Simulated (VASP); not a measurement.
# CdS (FeSe sheet) in VASP: a series of runs

Runs on CdS (FeSe sheet). Level: r2SCAN. Tasks: single point.

Everything below comes from runs of VASP 6.6.1. Logs are shortened: lines on timing, memory, paths and dates and some standing lists are left out, and cuts for length are marked.

### Step 1. The structure

The cell holds a slab with vacuum, 4 atoms: a = 4.504 Å, b = 4.504 Å, c = 18.625 Å, α = 90.00°, β = 90.00°, γ = 90.00°.

### Step 2. Single point, r2SCAN

Contents of POSCAR:

```
CdS
1.0
    4.5042007178      0.0000000000      0.0000000000
    0.0000000000      4.5042007178      0.0000000000
    0.0000000000      0.0000000000     18.6251000000
Cd S
2 2
Direct
    0.0000000000      0.0000000000      0.5000000000
    0.5000000000      0.5000000000      0.5000000000
    0.0000000000      0.5000000000      0.5704723910
    0.5000000000      0.0000000000      0.4295276090
```

Contents of INCAR.step1:

```
SYSTEM = CdS
  ALGO = Normal
  DIPOL = 0.5 0.5 0.500
  EDIFF = 1E-4
  ENCUT = 520
  GGA = PE
  IDIPOL = 3
  ISMEAR = -1
  LASPH = .True.
  LCHARG = .False.
  LDIPOL = .True.
  LREAL = .False.
  LWAVE = .True.
  NBANDS = 26
  NELM = 100
  PREC = Accurate
  SIGMA = 0.05
```

Contents of INCAR.step2:

```
SYSTEM = CdS
  ALGO = Normal
  DIPOL = 0.5 0.5 0.500
  EDIFF = 1E-6
  ENCUT = 520
  IDIPOL = 3
  ISIF = 2
  ISMEAR = -1
  ISTART = 1
  LASPH = .True.
  LCHARG = .True.
  LDIPOL = .True.
  LELF = .True.
  LMIXTAU = .True.
  LREAL = .False.
  LVACPOTAV = .True.
  LVHAR = .True.
  LWAVE = .False.
  METAGGA = R2SCAN
  NBANDS = 26
  NELM = 100
  PREC = Accurate
  SIGMA = 0.05
```

Contents of KPOINTS:

```
k-points
0
Gamma
  9 9 1
  0 0 0
```

Potentials or basis: VASP PAW PBE potentials, release 64 (Cd, S).

Started as:

```bash
> cat potpaw_PBE.64/Cd/POTCAR potpaw_PBE.64/S/POTCAR > POTCAR
> cp INCAR.step1 INCAR
> mpirun -np 1 vasp_std > vasp.out
> cp INCAR.step2 INCAR
> mpirun -np 1 vasp_std > vasp.out
```

OUTCAR:

```text
SYSTEM = CdS
   EDIFF = 1E-6
   ENCUT = 520
   ISIF = 2
   ISMEAR = -1
   ISTART = 1
   LASPH = .True.
   LREAL = .False.
   METAGGA = R2SCAN
   NELM = 100
   PREC = Accurate

 ion  position               nearest neighbor table
   1  0.000  0.000  0.500-   3 2.61   4 2.61   3 2.61   4 2.61   2 3.18   2 3.18   2 3.18   2 3.18

   2  0.500  0.500  0.500-   3 2.61   4 2.61   4 2.61   3 2.61   1 3.18   1 3.18   1 3.18   1 3.18

   3  0.000  0.500  0.570-   1 2.61   2 2.61   1 2.61   2 2.61
   4  0.500  0.000  0.430-   1 2.61   2 2.61   2 2.61   1 2.61

  LATTYP: Found a simple tetragonal cell.
 ALAT       =     4.5042007178
 C/A-ratio  =     4.1350510705

  Lattice vectors:

 A1 = (   4.5042007178,   0.0000000000,   0.0000000000)
 A2 = (   0.0000000000,   4.5042007178,   0.0000000000)
 A3 = (   0.0000000000,   0.0000000000,  18.6251000000)

Analysis of symmetry for initial positions (statically):
=====================================================================
 Subroutine PRICEL returns:
 Original cell was already a primitive cell.

 Routine SETGRP: Setting up the symmetry group for a
 simple tetragonal supercell.

 Subroutine GETGRP returns: Found 16 space group operations
 (whereof  8 operations were pure point group operations)
 out of a pool of 16 trial point group operations.

The static configuration has the point symmetry D_2d.
 The point group associated with its full space group is D_4h.

Analysis of symmetry for dynamics (positions and initial velocities):
=====================================================================
 Subroutine PRICEL returns:
 Original cell was already a primitive cell.

 Routine SETGRP: Setting up the symmetry group for a
 simple tetragonal supercell.

 Subroutine GETGRP returns: Found 16 space group operations
 (whereof  8 operations were pure point group operations)
 out of a pool of 16 trial point group operations.

The dynamic configuration has the point symmetry D_2d.
 The point group associated with its full space group is D_4h.

 Subroutine INISYM returns: Found 16 space group operations
 (whereof  8 operations are pure point group operations),
 and found     1 'primitive' translations

----------------------------------------------------------------------------------------

                                     Primitive cell

  volume of cell :     377.8628

  direct lattice vectors                    reciprocal lattice vectors
     4.504200718  0.000000000  0.000000000     0.222014973  0.000000000  0.000000000
     0.000000000  4.504200718  0.000000000     0.000000000  0.222014973  0.000000000
     0.000000000  0.000000000 18.625100000     0.000000000  0.000000000  0.053690987

  length of vectors
     4.504200718  4.504200718 18.625100000     0.222014973  0.222014973  0.053690987

  position of ions in fractional coordinates (direct lattice)
     0.000000000  0.000000000  0.500000000
     0.500000000  0.500000000  0.500000000
     0.000000000  0.500000000  0.570472391
     0.500000000  0.000000000  0.429527609

  ion indices of the primitive-cell ions
   primitive index   ion index
                 1           1
                 2           2
                 3           3
                 4           4

----------------------------------------------------------------------------------------

 KPOINTS: k-points

Automatic generation of k-mesh.
 Grid dimensions read from file:
 generate k-points for:    9    9    1

 Generating k-lattice:

  Cartesian coordinates                     Fractional coordinates (reciprocal lattice)
     0.024668330  0.000000000  0.000000000     0.111111111  0.000000000  0.000000000
     0.000000000  0.024668330  0.000000000     0.000000000  0.111111111  0.000000000
     0.000000000  0.000000000  0.053690987     0.000000000  0.000000000  1.000000000

  Length of vectors
     0.024668330  0.024668330  0.053690987

  Shift w.r.t. Gamma in fractional coordinates (k-lattice)
     0.000000000  0.000000000  0.000000000

 Subroutine IBZKPT returns following result:
 ===========================================

 Found     15 irreducible k-points:

 Following reciprocal coordinates:
            Coordinates               Weight
  0.000000  0.000000  0.000000      1.000000
  0.111111  0.000000  0.000000      4.000000
  0.222222  0.000000  0.000000      4.000000
  0.333333  0.000000  0.000000      4.000000
  0.444444  0.000000  0.000000      4.000000
  0.111111  0.111111  0.000000      4.000000
  0.222222  0.111111  0.000000      8.000000
  0.333333  0.111111  0.000000      8.000000
  0.444444  0.111111  0.000000      8.000000
  0.222222  0.222222  0.000000      4.000000
  0.333333  0.222222  0.000000      8.000000
  0.444444  0.222222  0.000000      8.000000
  0.333333  0.333333  0.000000      4.000000
  0.444444  0.333333  0.000000      8.000000
  0.444444  0.444444  0.000000      4.000000
   k-points           NKPTS =     15   k-points in BZ     NKDIM =     15   number of bands    NBANDS=     26
   number of dos      NEDOS =    301   number of ions     NIONS =      4
   total plane-waves  NPLWV = 181440
   dimension x,y,z NGX =    36 NGY =   36 NGZ =  140
   dimension x,y,z NGXF=    72 NGYF=   72 NGZF=  280
   ions per type =               2   2
   NGX,Y,Z   is equivalent  to a cutoff of  13.29, 13.29, 12.50 a.u.
   NGXF,Y,Z  is equivalent  to a cutoff of  26.57, 26.57, 24.99 a.u.
 SYSTEM =  CdS
   PREC   = accura    normal or accurate (medium, high low for compatibility)
   ISTART =      1    job   : 0-new  1-cont  2-samecut
   ICHARG =      0    charge: 1-file 2-atom 10-const
   ISPIN  =      1    spin polarized calculation?
   LNONCOLLINEAR =      F non collinear calculations
   LSORBIT =      F    spin-orbit coupling
   LASPH  =      T    aspherical Exc in radial PAW
   ENCUT  =  520.0 eV  38.22 Ry    6.18 a.u.   8.37  8.37 34.63*2*pi/ulx,y,z
   NELM   =    100;   NELMIN=  2; NELMDL=  0     # of ELM steps
   EDIFF  = 0.1E-05   stopping-criterion for ELM
   LREAL  =      F    real-space projection
   EDIFFG = 0.1E-04   stopping-criterion for IOM
   NSW    =      0    number of steps for IOM
   IBRION =     -1    ionic relax: 0-MD 1-quasi-New 2-CG
   NFREE  =      0    steps in history (QN), initial steepest desc. (CG)
   ISIF   =      2    stress and relaxation
   ISYM   =      2    0-nonsym 1-usesym 2-fastsym
   POTIM  = 0.5000    time-step for ionic-motion
   TEBEG  =    0.0;   TEEND  =   0.0 temperature during run
   PSTRESS=    0.0 pullay stress
   NELECT =      36.0000    total number of electrons
   NUPDOWN=      -1.0000    fix difference up-down
   EMIN   =  10.00;   EMAX   =-10.00  energy-range for DOS
   EFERMI =   0.00;   METHOD = LEGACY
   ISMEAR =    -1;   SIGMA  =   0.05  broadening in eV -4-tet -1-fermi 0-gaus
   EFERMI_NEDOS =   21; number of points for ismear=-14 and -15
   IALGO  =     38    algorithm
   IMIX   =      4    mixing-type and parameters
     AMIX     =   0.40;   BMIX     =  1.00
     AMIX_MAG =   1.60;   BMIX_MAG =  1.00
  volume/ion in A,a.u.               =      94.47       637.49
  Fermi-wavevector in a.u.,A,eV,Ry     =   0.747706  1.412960  7.606535  0.559065
  Thomas-Fermi vector in A             =   1.843824
   LORBIT       =      0    0 simple, 1 ext, 2 COOP (PROOUT), +10 PAW based schemes
   METAGGA = R2SCAN    functional components
   LHFCALC =     F    Hartree Fock is set to
   AEXX    =    0.0000 exact exchange contribution
   IVDW    =     0    specifies the selected vdW correction
   LEPSILON=     F    determine dielectric tensor
   LRPA    =     F    only Hartree local field effects (RPA)
 non-spin polarized calculation
  energy-cutoff  :      520.00
  volume of cell :      377.86
 maximum number of plane-waves:     10233
 NGX is ok and might be reduce to    36
   NGX = 17   NGY = 17   NGZ = 69

 dipolmoment           0.000000      0.000000     -0.000000 electrons x Angstroem

 number of electron      36.0000017 magnetization

 dipolmoment           0.000000      0.000000      0.000000 electrons x Angstroem

 Free energy of the ion-electron system (eV)
  ---------------------------------------------------
  ext. energy  EPLUGINS =         0.00000000
  ---------------------------------------------------
  free energy    TOTEN  =       -58.23070000 eV

  energy without entropy =      -58.23070000  energy(sigma->0) =      -58.23070000

 E-fermi :  -3.5784     XC(G=0):  -2.8998

 val. band max:       -4.7135561794   @ k =   0.1111   0.1111   0.0000
 cond. band min:      -2.0165991673   @ k =   0.0000   0.0000   0.0000
 fundamental gap:      2.6969570121
 Fermi energy:        -3.5783972356

 k-point     1 :       0.0000    0.0000    0.0000
  band No.  band energies     occupation
      1     -17.0538      2.00000
      2     -16.6803      2.00000
      3     -12.8857      2.00000
      4     -12.7205      2.00000
      5     -12.7205      2.00000
      6     -12.5888      2.00000
[... 18 lines left out ...]
     25       2.6976      0.00000
     26       2.6976      0.00000

 k-point     2 :       0.1111    0.0000    0.0000
  band No.  band energies     occupation
      1     -17.0253      2.00000
      2     -16.6744      2.00000
      3     -12.8676      2.00000
      4     -12.7053      2.00000
      5     -12.6992      2.00000
      6     -12.5538      2.00000
[... 18 lines left out ...]
     25       2.6701      0.00000
     26       2.7539      0.00000

 k-point     3 :       0.2222    0.0000    0.0000
  band No.  band energies     occupation
      1     -16.9486      2.00000
      2     -16.6629      2.00000
      3     -12.8134      2.00000
      4     -12.6430      2.00000
      5     -12.6380      2.00000
      6     -12.4652      2.00000
[... 18 lines left out ...]
     25       2.5997      0.00000
     26       2.9944      0.00000

 k-point     4 :       0.3333    0.0000    0.0000
  band No.  band energies     occupation
      1     -16.8478      2.00000
      2     -16.6616      2.00000
      3     -12.7257      2.00000
      4     -12.5419      2.00000
      5     -12.5232      2.00000
      6     -12.4774      2.00000
[... 18 lines left out ...]
     25       2.8585      0.00000
     26       3.2158      0.00000

 k-point     5 :       0.4444    0.0000    0.0000
  band No.  band energies     occupation
      1     -16.7532      2.00000
      2     -16.6886      2.00000
      3     -12.6153      2.00000
      4     -12.5022      2.00000
      5     -12.4322      2.00000
      6     -12.4128      2.00000
[... 18 lines left out ...]
     25       3.1408      0.00000
     26       3.2675      0.00000

 k-point     6 :       0.1111    0.1111    0.0000
  band No.  band energies     occupation
      1     -16.9977      2.00000
      2     -16.6681      2.00000
      3     -12.8623      2.00000
      4     -12.6839      2.00000
      5     -12.6688      2.00000
      6     -12.5252      2.00000
[... 166 lines left out ...]
 k-point    12 :       0.4444    0.2222    0.0000
  band No.  band energies     occupation
      1     -16.6925      2.00000
      2     -16.6433      2.00000
      3     -12.7159      2.00000
      4     -12.6002      2.00000
      5     -12.5103      2.00000
      6     -12.4824      2.00000
[... 18 lines left out ...]
     25       3.5736      0.00000
     26       3.7089      0.00000

 k-point    13 :       0.3333    0.3333    0.0000
  band No.  band energies     occupation
      1     -16.7004      2.00000
      2     -16.6081      2.00000
      3     -12.8104      2.00000
      4     -12.5798      2.00000
      5     -12.5488      2.00000
      6     -12.4489      2.00000
[... 18 lines left out ...]
     25       3.6356      0.00000
     26       3.7653      0.00000

 k-point    14 :       0.4444    0.3333    0.0000
  band No.  band energies     occupation
      1     -16.6402      2.00000
      2     -16.6083      2.00000
      3     -12.7668      2.00000
      4     -12.6758      2.00000
      5     -12.5345      2.00000
      6     -12.4763      2.00000
[... 18 lines left out ...]
     25       4.1310      0.00000
     26       4.1808      0.00000

 k-point    15 :       0.4444    0.4444    0.0000
  band No.  band energies     occupation
      1     -16.6010      2.00000
      2     -16.5900      2.00000
      3     -12.7799      2.00000
      4     -12.7477      2.00000
      5     -12.5035      2.00000
      6     -12.4756      2.00000
[... 18 lines left out ...]
     25       4.6074      0.00000
     26       4.7746      0.00000

------------------------ aborting loop because EDIFF is reached ----------------------------------------

  FORCE on cell =-STRESS in cart. coord.  units (eV):
  Direction    XX          YY          ZZ          XY          YZ          ZX
  --------------------------------------------------------------------------------------
  -------------------------------------------------------------------------------------
  Total        0.2310811      0.2310811      0.1668375      0.0000000      0.0000000      0.0000000
  in kB        0.9798080      0.9798080      0.7074082      0.0000000      0.0000000      0.0000000
  external PRESSURE =       0.8890081 kB  Pullay stress =       0.0000000 kB

 VOLUME and BASIS-vectors are now :
 -----------------------------------------------------------------------------
  energy-cutoff  :      520.00
  volume of cell :      377.86
      direct lattice vectors                 reciprocal lattice vectors
     4.504200718  0.000000000  0.000000000     0.222014973  0.000000000  0.000000000
     0.000000000  4.504200718  0.000000000     0.000000000  0.222014973  0.000000000
     0.000000000  0.000000000 18.625100000     0.000000000  0.000000000  0.053690987

 POSITION                                       TOTAL-FORCE (eV/Angst)
 -----------------------------------------------------------------------------------
      0.00000      0.00000      9.31255        -0.000000      0.000000      0.000000
      2.25210      2.25210      9.31255         0.000000      0.000000      0.000000
      0.00000      2.25210     10.62511         0.000000     -0.000000      0.071045
      2.25210      0.00000      7.99999         0.000000      0.000000     -0.071045
 -----------------------------------------------------------------------------------
    total drift:                                0.000000      0.000000      0.000000

  FREE ENERGIE OF THE ION-ELECTRON SYSTEM (eV)
  ---------------------------------------------------
  free  energy   TOTEN  =       -58.2307000044 eV

  energy  without entropy=      -58.2307000044  energy(sigma->0) =      -58.23070000

 vacuum level on the upper side and lower side of the slab         2.004         2.004
```

It took 5.6 min on 1 thread of Intel Xeon 6975P-C (Granite Rapids), shared host; peak memory 0.53 GiB.

What came out:

```yaml
Free_energy: -58.2307 eV
Largest_force: 0.071 eV/Å
Band_gap_on_the_k_mesh: 2.70 eV, indirect (least direct gap 2.74 eV)
Ionisation_potential_of_the_upper_face: 6.72 eV
```

Forces on the atoms (eV/Å):
```
Cd   0.000  0.000  0.000
Cd   0.000  0.000  0.000
S    0.000  0.000  0.071
S    0.000  0.000 -0.071
```

Levels at points of the mesh, in eV from the valence-band top:
```
           k point  band 14  band 15  band 16  band 17  band 18  band 19  band 20  band 21  band 22  band 23
(0.00, 0.00, 0.00)    -2.06    -2.06    -0.23    -0.23    -0.04     2.70     2.90     4.09     6.67     6.75
```

Caveat: the PAW data sets were made with another functional, which shifts forces and pressure a little.

### Step 3. Single point, r2SCAN

POSCAR is that of step 2.

Contents of INCAR.step1:

```
SYSTEM = CdS
PREC = Accurate
ENCUT = 520
ISMEAR = -1
SIGMA = 0.05
LREAL = .FALSE.
LASPH = .TRUE.
NELM = 100
LDIPOL = .TRUE.
IDIPOL = 3
DIPOL = 0.5 0.5 0.500
NBANDS = 26
EFIELD = -0.2
GGA = PE
ALGO = Normal
EDIFF = 1E-4
LWAVE = .TRUE.
LCHARG = .FALSE.
```

Contents of INCAR.step2:

```
SYSTEM = CdS
PREC = Accurate
ENCUT = 520
EDIFF = 1E-7
ISMEAR = -1
SIGMA = 0.05
LREAL = .FALSE.
LASPH = .TRUE.
NELM = 100
ALGO = Normal
ISIF = 2
LWAVE = .FALSE.
LCHARG = .FALSE.
LDIPOL = .TRUE.
IDIPOL = 3
DIPOL = 0.5 0.5 0.500
METAGGA = R2SCAN
LMIXTAU = .TRUE.
NBANDS = 26
EFIELD = -0.2
ISTART = 1
```

Contents of KPOINTS:

```
regular mesh
0
G
  9 9 1
  0 0 0
```

Potentials or basis: VASP PAW PBE potentials, release 64 (Cd, S).

Started as:

```bash
> cat potpaw_PBE.64/Cd/POTCAR potpaw_PBE.64/S/POTCAR > POTCAR
> cp INCAR.step1 INCAR
> mpirun -np 1 vasp_std > vasp.out
> cp INCAR.step2 INCAR
> mpirun -np 1 vasp_std > vasp.out
```

Run time: 6.3 min. Hardware: 1 thread of Intel Xeon 6975P-C (Granite Rapids), shared host; peak memory 0.52 GiB.

It converged, with:

```yaml
Free_energy: -58.2396 eV
Largest_force: 0.129 eV/Å
Band_gap_on_the_k_mesh: 2.70 eV, indirect (least direct gap 2.74 eV)
```

Forces on the atoms (eV/Å):
```
Cd   0.000  0.000  0.056
Cd   0.000  0.000  0.056
S    0.000  0.000  0.017
S    0.000  0.000 -0.129
```

Levels at points of the mesh, in eV from the valence-band top:
| k point | band 14 | band 15 | band 16 | band 17 | band 18 | band 19 | band 20 | band 21 | band 22 | band 23 |
| --- | --- | --- | --- | --- | --- | --- | --- | --- | --- | --- |
| (0.00, 0.00, 0.00) | -2.06 | -2.06 | -0.23 | -0.23 | -0.04 | 2.70 | 2.90 | 4.09 | 6.14 | 6.67 |

Caveat: the PAW data sets were made with another functional, which shifts forces and pressure a little.
